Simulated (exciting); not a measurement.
# TePd (F-43m) in exciting: further runs, part 2 of 2

exciting sodium. The steps go on from the part before.

## 3. Optical spectrum, RPBE+TS

File input.xml:

```xml
<input>
  <title>TePd</title>
  <structure speciespath="./" tshift="false" cartesian="true">
    <crystal scale="1.88972612463">
      <basevect>0.000000000000 3.310598960000 3.310598960000</basevect>
      <basevect>3.310598960000 0.000000000000 3.310598960000</basevect>
      <basevect>3.310598960000 3.310598960000 0.000000000000</basevect>
    </crystal>
    <species speciesfile="Pd.xml" rmt="2.3">
      <atom coord="0.000000000000 0.000000000000 0.000000000000"/>
    </species>
    <species speciesfile="Te.xml" rmt="2.3">
      <atom coord="3.128062671435 3.128062671435 3.128062671435"/>
    </species>
  </structure>
  <groundstate do="fromscratch" ngridk="4 4 4" rgkmax="8" gmaxvr="14" lmaxapw="10" lmaxmat="10" lmaxvr="8" stype="Gaussian" swidth="0.00183747" nempty="32" ValenceRelativity="iora*" epsengy="1e-05" epspot="1e-05" maxscl="60" outputlevel="normal" vkloff="0.5 0.5 0.5">
    <libxc exchange="XC_GGA_X_RPBE" correlation="XC_GGA_C_PBE"/>
  </groundstate>
  <properties>
    <TSvdW/>
    <momentummatrix/>
    <dielmat intraband="false" scissor="0.018375" wmax="0.5" wgrid="200" swidth="0.02" tevout="true">
      <epscomp>1 1</epscomp>
      <epscomp>2 2</epscomp>
      <epscomp>3 3</epscomp>
    </dielmat>
  </properties>
</input>
```

Potentials or basis: all-electron LAPW+lo, shipped species files, valence relativity iora*.

Command:

```
$ OMP_NUM_THREADS=1 exciting_smp
```

INFO.OUT:

```text
================================================================================
EXCITING SODIUM started
All units are atomic (Hartree, Bohr, etc.)
================================================================================

********************************************************************************
* Ground-state run starting from atomic densities                              *
********************************************************************************

++++++++++++++++++++++++++++++++++++++++++++++++++++++++++++++++++++++++++++++++
+ Starting initialization                                                      +
++++++++++++++++++++++++++++++++++++++++++++++++++++++++++++++++++++++++++++++++

 Lattice vectors (cartesian) :
      0.0000000000      6.2561253429      6.2561253429
      6.2561253429      0.0000000000      6.2561253429
      6.2561253429      6.2561253429      0.0000000000

[... 591 lines left out ...]

++++++++++++++++++++++++++++++++++++++++++++++++++++++++++++++++++++++++++++++++
| Convergency criteria checked for the last 2 iterations                       +
| Convergence targets achieved. Performing final SCF iteration                 +
++++++++++++++++++++++++++++++++++++++++++++++++++++++++++++++++++++++++++++++++
 Total energy                               :    -11844.55539598
 _______________________________________________________________
 Fermi energy                               :         0.09312358
 Kinetic energy                             :     12458.48915322
 Coulomb energy                             :    -23982.16283630
 Exchange energy                            :      -315.64594341
 Correlation energy                         :        -5.23576949

 DOS at Fermi energy (states/Ha/cell)       :        10.21453145

 Electron charges :
     core                                   :        64.00000000
     core leakage                           :         0.00208343
     valence                                :        34.00000000
     interstitial                           :         4.95229690
     charge in muffin-tin spheres :
                  atom     1    Pd          :        44.15920109
                  atom     2    Te          :        48.88850202
     total charge in muffin-tins            :        93.04770310
     total charge                           :        98.00000000

++++++++++++++++++++++++++++++++++++++++++++++++++++++++++++++++++++++++++++++++
+ Self-consistent loop stopped                                                 +
++++++++++++++++++++++++++++++++++++++++++++++++++++++++++++++++++++++++++++++++
 STATE.OUT is written

********************************************************************************
* Groundstate module stopped                                                   *
********************************************************************************

================================================================================
| EXCITING SODIUM stopped                                                      =
================================================================================
```

EPSILON_11.OUT:

```text
# energy (eV) Re{eps}, Im{eps}
   0.000000000       10.36729877       0.000000000
  0.6802845965E-01   10.37296997      0.2251666261
  0.1360569193       10.38977853      0.4545816745
  0.2040853790       10.41707751      0.6926115377
  0.2721138386       10.45367895      0.9438503702
  0.3401422983       10.49767785       1.213208901
[... 192 lines left out ...]
   13.46963501      0.3942446576      0.9872354466
   13.53766347      0.3988865066      0.9807255439
```

Run time: 1.8 min. Hardware: 1 thread of Arm Neoverse V2, shared host; peak memory 0.4 GiB.

Results:

```yaml
All_electrons_inside_the_program's_atomic_spheres: Pd 44.16; Te 48.89 (radii Pd 2.3, Te 2.3 bohr)
Dispersion_energy_per_atom: -0.172 eV
```

Levels at points of the mesh, in eV from the Fermi level:
```tsv
k point	band 13	band 14	band 15	band 16	band 17	band 18	band 19	band 20
(0.12, 0.12, 0.12)	-3.08	-1.84	-1.84	0.49	1.15	1.15	2.76	5.81
```

Dielectric function (mean over the directions given):
```csv
energy (eV),real part,imaginary part
0.27,10.45,0.94
0.68,10.67,3.02
1.16,8.61,6.70
1.63,4.20,6.31
2.04,3.42,4.65
2.52,2.98,4.04
2.99,2.77,3.21
3.47,2.96,3.01
3.88,2.85,2.92
4.35,2.94,2.73
4.83,3.26,3.08
5.24,2.92,3.73
5.71,2.00,3.77
6.19,1.65,3.30
6.67,1.68,3.17
7.08,1.58,3.37
7.55,1.07,3.52
8.03,0.40,3.28
8.50,0.12,2.75
8.91,0.05,2.40
9.39,0.06,2.08
9.86,0.09,1.86
10.27,0.06,1.69
10.75,0.17,1.46
11.22,0.21,1.44
11.70,0.18,1.27
12.11,0.24,1.15
12.59,0.31,1.07
13.06,0.37,1.02
13.54,0.40,0.98
```

Caveat: the k mesh is coarse (spacing up to 0.41 Å⁻¹), so the values aren't converged; the dispersion energy is computed afterwards and isn't part of the total energy; the intraband (Drude) term of the metal is left out; the scissor shift is a trial value, not fitted to this crystal; spectra need much finer meshes, so this one isn't converged; independent-particle spectra lack excitons. The run has no spin-orbit coupling, so splittings on Te are missing.
